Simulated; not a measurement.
**HfTe2: how well frozen cores do**

Aim: solve HfTe2 at one geometry with all-electron LAPW, frozen-core PAW and datasets made for this crystal, and see where they agree.

Program: an electronic-structure code. Level of theory: DFT PBE, scalar-relativistic. These are calculated values, not measurements.

1 further run of the same task is left out (set aside as unsound or not needed).

## (1) Starting point

Symmetry: P-3m1, No. 164, trigonal system. The conventional cell has a = 3.981 Å, b = 3.981 Å, c = 7.178 Å, α = 90.00°, β = 90.00°, γ = 120.00°. Hf (site symmetry -3m) has 6 Te at 2.90 Å as nearest neighbours. Te (site symmetry 3m) has 3 Hf at 2.90 Å as nearest neighbours.

Structure file:

```xyz
3
Lattice="3.9807 0.0000 0.0000 -1.9903 3.4474 0.0000 0.0000 0.0000 7.1781" Properties=species:S:1:pos:R:3 pbc="T T T"
Hf    0.0000    0.0000    0.0000
Te    0.0000    2.2983    1.7692
Te    1.9903    1.1491    5.4089
```

The cell was relaxed by PAW from a hypothetical start (CdI2 type); it needn't be the stable phase of this composition.

Atoms are numbered in the order of the input: Hf1, Te2, Te3.

## (2) All-electron LAPW

input.yaml

```yaml
crystal:
  lattice:
    - [3.9806904044, 0.0, 0.0]
    - [-1.9903452022, 3.4473790148, 0.0]
    - [0.0, 0.0, 7.1780508652]
  atoms:
    - { symbol: Hf, position: [0.0, 0.0, 0.0] }
    - { symbol: Te, position: [0.3333333333, 0.6666666667, 0.2464718358] }
    - { symbol: Te, position: [0.6666666667, 0.3333333333, 0.7535281642] }
kpoints:
  mp_grid: { grid: [10, 10, 6] }
  band_path:
    path:
      - [0.0, 0.0, 0.0]
      - [0.5, 0.0, 0.0]
      - [0.3333333333, 0.3333333333, 0.0]
      - [0.0, 0.0, 0.0]
      - [0.0, 0.0, 0.5]
      - [0.5, 0.0, 0.5]
      - [0.3333333333, 0.3333333333, 0.5]
      - [0.0, 0.0, 0.5]
      - [0.5, 0.0, 0.5]
    npoints: 8
scf:
  occupations: { method: fermi_dirac, width: 0.03 }
hamiltonian:
  xc: pbe
  pseudopotentials: { kind: all_electron, lapw: { basis_error: 0.001 } }
output:
  forces: true
  stress: true
  eigenvalues: true
  fatbands: true
  populations: true
  dos: { projected: true, de: 0.2, e_range: [-14, 8] }
```

Output:

```text
Hf: projections on atomic orbitals take those of the free atom 1s2 2s2 2p6 3s2 3p6 3d10 4s2 4p6 4d10 4f14 5s2 5p6 5d2 6s2, of charge +0.00 (hamiltonian.pseudopotentials.projection_atoms)
Te: projections on atomic orbitals take those of the free atom 1s2 2s2 2p6 3s2 3p6 3d10 4s2 4p6 4d10 5s2 5p4, of charge +0.00 (hamiltonian.pseudopotentials.projection_atoms)
LAPW: plane waves up to 7.982 Å⁻¹, error target 1.0e-3 eV per atom; small_component_spin mean_spin; Te in spheres of 1.413 Å, 24 of its electrons in bands, Dirac shells []; Hf in spheres of 1.487 Å, 36 of its electrons in bands, Dirac shells []
Engine: dft
Pseudopotentials: kind: all_electron
Pseudopotential: Hf, LAPW, valence charge 36, Koelling and Harmon's equation, gaussian nucleus
Pseudopotential: Te, LAPW, valence charge 24, Koelling and Harmon's equation, gaussian nucleus
Functional definition: PBE
  parameter kappa = 0.804
  parameter beta = 0.06672455060314922
  exchange = pbe_x(kappa = kappa, mu = beta*pi^2/3)
  correlation = pbe_c(beta = beta)
Crystal: 3 atoms, lattice volume = 98.504 Å³
Basis set: ecut = 242.72183550829266 eV, 835 PW (Γ), exchange–correlation at level 2
Bands: 51, of which v1, the nominal top of the filled ones, is band 42 counted from 1 (41 counted from 0)
Symmetry: 12 space group operations
Space group: P-3m1 (ITA 164), of the structure as read, at distance tolerance 4.6e-5 Å
k-points: 72 of 600
Non-local potential: Hf, projectors of the file, none
Non-local potential: Te, projectors of the file, none
Initial density: superposition of atomic densities (chi_scale 0.1, normalization cell, long waves kept (reshape's long-wave potential 0.24 eV rms))
Initial wavefunctions: plane waves of lowest kinetic energy (no species holds an atomic orbital)
Functional: x = pbe(κ = 0.804, μ = 0.2195149727645171), c = pbe(β = 0.06672455060314922)
iter 1 solved again at ethr=1.03e-3 eV; its pass at ethr=1.00e-1 eV (dr2=8.68e-1 eV) is discarded
SCF iter   1: F=—  HF=-780021.734949 eV  |F-HF|=—  |Δ(HF+E_count)|=         —  Δρ=2.39e-2  dr2=8.69e-1  ethr=1.03e-3  ⟨swp⟩=2.1  Hψ=23067  notcnv=0
preconditioner: auto → LDOS  [metal: Δε(μ)=0.027 eV  Ē_g=12.347 eV  σ=0.030 eV  W_gap=0.22  n_scr=36 (ndim 8)  ℏωp=20.5 eV  f_vac=0.170  D(μ)=0.58/eV (n_scr^D=2)  β→1.0]
SCF iter   2: F=—  HF=-780021.749637 eV  |F-HF|=—  |Δ(HF+E_count)|=   1.47e-2  Δρ=1.37e-2  dr2=3.45e-1  ethr=1.03e-3  ⟨swp⟩=3.0  Hψ=12174  notcnv=0
iter 3 solved again at ethr=2.73e-5 eV; its pass at ethr=4.11e-4 eV (dr2=2.30e-2 eV) is discarded
SCF iter   3: F=—  HF=-780021.508759 eV  |F-HF|=—  |Δ(HF+E_count)|=   2.41e-1  Δρ=3.58e-3  dr2=2.30e-2  ethr=2.73e-5  ⟨swp⟩=2.0  Hψ=19156  notcnv=0
SCF iter   4: F=—  HF=-780021.460377 eV  |F-HF|=—  |Δ(HF+E_count)|=   4.84e-2  Δρ=1.79e-3  dr2=5.38e-3  ethr=2.73e-5  ⟨swp⟩=2.0  Hψ=11159  notcnv=0
SCF iter   5: F=—  HF=-780021.458451 eV  |F-HF|=—  |Δ(HF+E_count)|=         —  Δρ=3.81e-4  dr2=1.18e-4  ethr=6.41e-6  ⟨swp⟩=2.0  Hψ=10881  notcnv=0
the basis was enlarged: its passes take 344.2 KiB over the memory plan, 1 of 1 planned eigensolver slots
SCF iter   6: F=—  HF=-780021.458516 eV  |F-HF|=—  |Δ(HF+E_count)|=   6.51e-5  Δρ=1.07e-4  dr2=2.24e-5  ethr=1.40e-7  ⟨swp⟩=2.7  Hψ=10951  notcnv=0
SCF iter   7: F=—  HF=-780021.458522 eV  |F-HF|=—  |Δ(HF+E_count)|=   6.31e-6  Δρ=3.76e-5  dr2=6.01e-6  ethr=2.67e-8  ⟨swp⟩=3.0  Hψ=11099  notcnv=0
SCF iter   8: F=—  HF=-780021.458522 eV  |F-HF|=—  |Δ(HF+E_count)|=   4.67e-7  Δρ=1.29e-5  dr2=2.55e-7  ethr=7.15e-9  ⟨swp⟩=2.0  Hψ=10881  notcnv=0
SCF iter   9: F=-780021.458522 eV  HF=-780021.458522 eV  |F-HF|=1.19e-8  |Δ(HF+E_count)|=   9.60e-8  Δρ=3.60e-6  dr2=1.13e-8  ethr=3.04e-10  ⟨swp⟩=3.0  Hψ=11098  notcnv=0
SCF 1 converged in 9 iterations: F = -780021.458522 eV  dr2 = 1.13e-8
NSCF: frozen V_eff on 65 k-points
SCF converged after 9 iterations
Free energy (F): -780021.458522 eV
Harris-Foulkes:  -780021.458522 eV  (|F-HF|=1.19e-8)
Internal energy: -780021.456552 eV  (E = F + TS)
E sigma→0 (E₀):  -780021.457537 eV
Entropy (-TS):   -0.001970 eV (-0.657 meV/atom)
Fermi energy:    11.402215 eV
--- Per-component energies (eV) ---
  E_band       = -4306.850495
  E_kinetic    = 846990.592273
  E_xc         = -17997.704372
  E_electrostatic = -1609014.344452  (all electrons and nuclei)
  E_smearing   = -0.001970  (= −TS)
  E_closure    = 0.000000  (closes the sum)
  E_atoms      = -780005.392605  (free atoms, spherical and without spin; not in F)
  Σ components = -780021.458522   (vs F -780021.458522, Δ=0.00e0)
  Basis errors (estimates in eV, not in F): energy 4.3e-4 per atom: plane waves 4.0e-4 (2.2e-4 summed), levels above the bands 1.4e-107, relativity 1.0e-7, radial functions 3.8e-5, core shells 8.1e-7; eigenvalues (radial functions only) 1.7e-6; not estimated: angular momenta, meshes, grids; target (lapw.basis_error) 1.0e-3; muffin-tin radii Te 1.413 Å, Hf 1.487 Å
--- Forces (eV/Å), atoms counted from 1 ---
  atom   1  Hf     0.00000000     0.00000000     0.00000000
  atom   2  Te    -0.00000000    -0.00000000     0.00084087
  atom   3  Te     0.00000000     0.00000000    -0.00084087
  max |Σ_I F_I| component: 1.16e-18 eV/Å
--- Stress (GPa, compression-positive) ---
        0.009514       0.000000      -0.000000
        0.000000       0.009514      -0.000000
       -0.000000      -0.000000       0.044483
  P = ⅓ Tr σ = 0.0212 GPa (0.212 kbar)
--- Band table (eV; the first three rows and the last of 72) ---
  k-point 0: bands = ["-191.0350", "-191.0350", "-191.0275", "-191.0030", "-191.0030", "-147.5454", "-147.5454", "-97.5901", "-97.5901", "-97.5901", "-97.5901", "-97.5756", "-97.5756", "-51.5524", "-24.9404", "-24.9404", "-24.9372", "-24.9372", "-24.9219", "-24.9219", "-24.9210", "-24.9210", "-24.9137", "-24.9128", "-20.1528", "-20.1492", "-20.1492", "-1.5533", "-1.5313", "-1.5312", "-1.5184", "-1.5184", "-1.5128", "-1.5128", "-0.5852", "0.6209", "6.5164", "9.3408", "9.3408", "11.0483", "11.7737", "11.7737", "12.2282", "12.3367", "12.3367", "15.3678", "15.3678", "15.4735", "15.8897", "18.7781", "18.7781"]
  k-point 1: bands = ["-191.0350", "-191.0350", "-191.0275", "-191.0030", "-191.0030", "-147.5454", "-147.5454", "-97.5901", "-97.5901", "-97.5901", "-97.5901", "-97.5756", "-97.5756", "-51.5524", "-24.9405", "-24.9405", "-24.9372", "-24.9372", "-24.9219", "-24.9219", "-24.9210", "-24.9210", "-24.9137", "-24.9129", "-20.1528", "-20.1492", "-20.1492", "-1.5534", "-1.5314", "-1.5313", "-1.5184", "-1.5184", "-1.5128", "-1.5128", "-0.5512", "0.5600", "6.6871", "9.3479", "9.3479", "10.5305", "11.7452", "11.7452", "12.3341", "12.3341", "12.4520", "15.4324", "15.4324", "15.8039", "15.9827", "18.7868", "18.7868"]
  k-point 2: bands = ["-191.0350", "-191.0350", "-191.0275", "-191.0030", "-191.0030", "-147.5454", "-147.5454", "-97.5901", "-97.5901", "-97.5901", "-97.5901", "-97.5756", "-97.5756", "-51.5524", "-24.9406", "-24.9406", "-24.9370", "-24.9370", "-24.9218", "-24.9218", "-24.9210", "-24.9210", "-24.9135", "-24.9130", "-20.1528", "-20.1492", "-20.1492", "-1.5535", "-1.5316", "-1.5313", "-1.5184", "-1.5184", "-1.5128", "-1.5128", "-0.4716", "0.4284", "7.1123", "9.3625", "9.3625", "9.6840", "11.6895", "11.6895", "12.3287", "12.3287", "12.6518", "15.5666", "15.5666", "16.0055", "16.7503", "18.7830", "18.7830"]
  k-point 71: bands = ["-191.0350", "-191.0350", "-191.0275", "-191.0030", "-191.0030", "-147.5454", "-147.5454", "-97.5901", "-97.5901", "-97.5901", "-97.5901", "-97.5756", "-97.5756", "-51.5508", "-24.9403", "-24.9369", "-24.9363", "-24.9352", "-24.9225", "-24.9221", "-24.9213", "-24.9209", "-24.9106", "-24.9105", "-20.2014", "-20.1881", "-20.1307", "-1.5441", "-1.5411", "-1.5210", "-1.5205", "-1.5197", "-1.5174", "-1.5127", "0.9422", "0.9811", "7.1569", "7.6751", "7.9720", "8.7621", "9.3870", "9.3915", "12.8552", "13.0726", "13.5570", "15.1528", "15.9710", "16.9974", "17.2163", "17.4905", "18.2426"]
--- Löwdin populations: 3 sites ---
  site symbol       q [e]
     0     Hf     71.5187
     1     Te     52.1622
     2     Te     52.1622
  spilling = 0.000892 (of n_electrons = 176.000000)
```

It took 91 s on 1 thread, shared host.

This run gives: pressure 0.02 GPa; no gap.

Levels at the path's labelled points, in eV from the Fermi level:

| point | band 39 | band 40 | band 41 | band 42 | band 43 | band 44 | band 45 |
| --- | --- | --- | --- | --- | --- | --- | --- |
| Γ | -2.06 | -0.35 | 0.37 | 0.37 | 0.83 | 0.93 | 0.93 |
| M | -2.59 | -2.27 | -2.13 | -1.17 | 0.11 | 2.41 | 2.44 |
| K | -3.55 | -2.32 | -2.32 | -2.31 | 1.49 | 2.30 | 2.30 |
| Γ | -2.06 | -0.35 | 0.37 | 0.37 | 0.83 | 0.93 | 0.93 |
| A | -2.03 | -2.03 | 0.26 | 0.26 | 0.92 | 0.92 | 1.31 |
| L | -2.57 | -2.24 | -1.39 | -0.97 | -0.08 | 2.40 | 2.45 |
| H | -3.70 | -2.68 | -2.03 | -2.03 | 1.56 | 1.84 | 1.84 |
| A | -2.03 | -2.03 | 0.26 | 0.26 | 0.92 | 0.92 | 1.31 |
| L | -2.57 | -2.24 | -1.39 | -0.97 | -0.08 | 2.40 | 2.45 |

States per cell, counted by energy window (eV from the Fermi level, on a grid of 0.20 eV):

| from | to | total | Te 5p | Hf 5d |
| --- | --- | --- | --- | --- |
| -10 | -9 | 0.00 | 0.00 | 0.00 |
| -9 | -8 | 0.00 | 0.00 | 0.00 |
| -8 | -7 | 0.00 | 0.00 | 0.00 |
| -7 | -6 | 0.00 | 0.00 | 0.00 |
| -6 | -5 | 0.00 | 0.00 | 0.00 |
| -5 | -4 | 1.45 | 0.90 | 0.23 |
| -4 | -3 | 2.33 | 1.74 | 0.38 |
| -3 | -2 | 3.69 | 2.51 | 1.02 |
| -2 | -1 | 3.46 | 2.61 | 0.70 |
| -1 | 0 | 1.00 | 0.80 | 0.17 |
| 0 | 1 | 1.33 | 0.27 | 0.98 |
| 1 | 2 | 1.82 | 0.42 | 1.31 |
| 2 | 3 | 2.91 | 0.39 | 2.28 |
| 3 | 4 | 2.48 | 0.75 | 1.15 |
| 4 | 5 | 2.14 | 0.61 | 0.71 |

## (3) Frozen-core PAW

input.yaml: that of step 2 with these lines changed.

```diff
@@ -27,3 +27,3 @@
   xc: pbe
-  pseudopotentials: { kind: all_electron, lapw: { basis_error: 0.001 } }
+  pseudopotentials: { kind: paw }
 output:
@@ -32,4 +32,5 @@
   eigenvalues: true
-  fatbands: true
+  efg: { contact_densities: true }
   populations: true
+  bader: true
   dos: { projected: true, de: 0.2, e_range: [-14, 8] }
```

Output, cut to the lines that bear on the results:

```text
Te, Hf: output.efg is read without spin–orbit coupling, which moves field gradients at and beside such atoms by some per cent and up to a factor of two; PAW files take it under magnetization.noncollinear and magnetization.spin_orbit
[...]
Pseudopotentials: kind: paw
Pseudopotential: Hf, paw, valence charge 26, recommended cutoff 420 eV (normal)
Pseudopotential: Te, paw, valence charge 16, recommended cutoff 420 eV (normal)
[... 1 set-up line as earlier in the session ...]
[...]
Crystal: 3 atoms, lattice volume = 98.504 Å³
Basis set: ecut = 420 eV, 1943 PW (Γ), exchange–correlation on 54×54×96 points (8 copies of the dense FFT grid, shifted against one another)
Bands: 35, of which v1, the nominal top of the filled ones, is band 29 counted from 1 (28 counted from 0)
[... 2 set-up lines as earlier in the session ...]
k-points: 72 of 600
[...]
--- PAW observables at the nuclei: V_zz in 10²¹ V/m², potentials from the cell's mean, atoms counted from 1 ---
  atom   1  Hf V_zz =   -10.981687   η = 0.0000   by run symmetry: allowed
            electrostatic potential = -14173.591357 V   contact ρ = 7528581.883405 e/Å³
  atom   2  Te V_zz =    -4.338397   η = 0.0000   by run symmetry: allowed
            electrostatic potential = -8648.764781 V   contact ρ = 1468727.903245 e/Å³
  atom   3  Te V_zz =    -4.338397   η = 0.0000   by run symmetry: allowed
            electrostatic potential = -8648.764781 V   contact ρ = 1468727.903245 e/Å³
--- Band table (eV; the first three rows and the last of 72) ---
[...]
--- Löwdin populations: 3 sites ---
  site symbol       q [e]
     0     Hf     25.5542
     1     Te     16.1427
     2     Te     16.1427
  spilling = 0.002765 (of n_electrons = 58.000000)
--- Bader charges: 3 sites ---
  site symbol  charge [e]  shift [e]
     0     Hf      1.6945     0.0003
     1     Te     -0.8473     0.0002
     2     Te     -0.8473     0.0002
  estimated error of the sums over rays = 7.3e-4 e
```

Wall time 37 s (1 thread, shared host).

This run gives: pressure 0.01 GPa; no gap; Vzz Hf1 -10.98 (η = 0.00), Te2 -4.34 (η = 0.00) (10²¹ V/m²).

| atom | Bader charge (e) | basin volume (Å³) |
| --- | --- | --- |
| Hf1 | +1.69 | 15.67 |
| Te2 | -0.85 | 41.42 |

## (4) Datasets made for this crystal

input.yaml: that of step 3 with these lines changed.

```diff
@@ -27,3 +27,3 @@
   xc: pbe
-  pseudopotentials: { kind: paw }
+  pseudopotentials: { kind: all_electron, datasets: crystal }
 output:
@@ -33,4 +33 @@
   efg: { contact_densities: true }
-  populations: true
-  bader: true
-  dos: { projected: true, de: 0.2, e_range: [-14, 8] }
```

Output, cut to the lines that bear on the results:

```text
[...]
Te, Hf: output.efg is read without spin–orbit coupling, which moves field gradients at and beside such atoms by some per cent and up to a factor of two; PAW files take it under magnetization.noncollinear and magnetization.spin_orbit
[...]
[... 1 set-up line as earlier in the session ...]
Pseudopotential: Hf, paw, valence charge 26, recommended cutoff 380 eV (normal), Koelling and Harmon's equation, gaussian nucleus
Pseudopotential: Te, paw, valence charge 16, recommended cutoff 380 eV (normal), Koelling and Harmon's equation, gaussian nucleus
[... 1 set-up line as earlier in the session ...]
[...]
Crystal: 3 atoms, lattice volume = 98.504 Å³
Basis set: ecut = 380 eV, 1619 PW (Γ), exchange–correlation on 54×54×96 points (8 copies of the dense FFT grid, shifted against one another)
Bands: 35, of which v1, the nominal top of the filled ones, is band 29 counted from 1 (28 counted from 0)
[...]
  atom   1  Hf     0.00000000     0.00000000     0.00000000
  atom   2  Te     0.00000000     0.00000000     0.00120252
  atom   3  Te    -0.00000000    -0.00000000    -0.00120252
[...]
--- Stress (GPa, compression-positive) ---
        0.007335      -0.000000      -0.000000
        0.000000       0.007335      -0.000000
       -0.000000      -0.000000       0.042520
  P = ⅓ Tr σ = 0.0191 GPa (0.191 kbar)
--- PAW observables at the nuclei: V_zz in 10²¹ V/m², potentials from the cell's mean, atoms counted from 1 ---
  atom   1  Hf V_zz =   -11.042288   η = 0.0000   by run symmetry: allowed
            electrostatic potential = -14173.546454 V   contact ρ = 7525177.610842 e/Å³
  atom   2  Te V_zz =    -4.387333   η = 0.0000   by run symmetry: allowed
            electrostatic potential = -8648.737547 V   contact ρ = 1468569.085027 e/Å³
  atom   3  Te V_zz =    -4.387333   η = 0.0000   by run symmetry: allowed
            electrostatic potential = -8648.737547 V   contact ρ = 1468569.085027 e/Å³
--- Band table (eV; the first three rows and the last of 72) ---
[...]
```

It took 77 s on 1 thread, shared host.

In short: pressure 0.02 GPa; no gap; Vzz Hf1 -11.04 (η = 0.00), Te2 -4.39 (η = 0.00) (10²¹ V/m²).

| atom | contact density (e/Å³) |
| --- | --- |
| Hf1 | 7525178 |
| Te2 | 1468569 |

## (5) Comparison

| method | pressure (GPa) | Vzz Hf1 (10²¹ V/m²) | Vzz Te2 (10²¹ V/m²) | SCF cycles, all passes |
| --- | --- | --- | --- | --- |
| LAPW | 0.02 | – | – | 9 |
| PAW | 0.01 | -10.98 | -4.34 | 7 |
| crystal datasets | 0.02 | -11.04 | -4.39 | 9 |

## (6) What came out

| quantity | value |
| --- | --- |
| pressure | LAPW 0.02, PAW 0.01, crystal datasets 0.02 GPa |
| gap (LAPW) | none |
| Bader charges (PAW) | Hf1 +1.69, Te2 -0.85 e |

**Reading.** The pressure is within half a GPa of zero, so the volume is close to equilibrium at this level. There is no gap at this level: the crystal is a metal or semimetal here, or the functional closes a real gap. Spin-orbit coupling is left out of this run, though the cell holds Hf; it can open or close small gaps. Hf 5d carries the largest share, 52 %, of the projected states within 0.3 eV of the Fermi level. The projection holds only the free atom's occupied shells (Hf 6s, Hf 5d, Te 5s, Te 5p in this range). The field gradient at Hf1, the largest by crystal datasets, is -10.98 by PAW and -11.04 by crystal datasets (10²¹ V/m²), within 5 %. Spin–orbit coupling is left out, which moves gradients at and beside heavy atoms by some per cent and at worst by a factor of two. PAW lies less than 0.01 GPa from LAPW in pressure. The price, with the outputs that each input asks for: 91 s for LAPW against 37 s for PAW, about 2.5 to one.
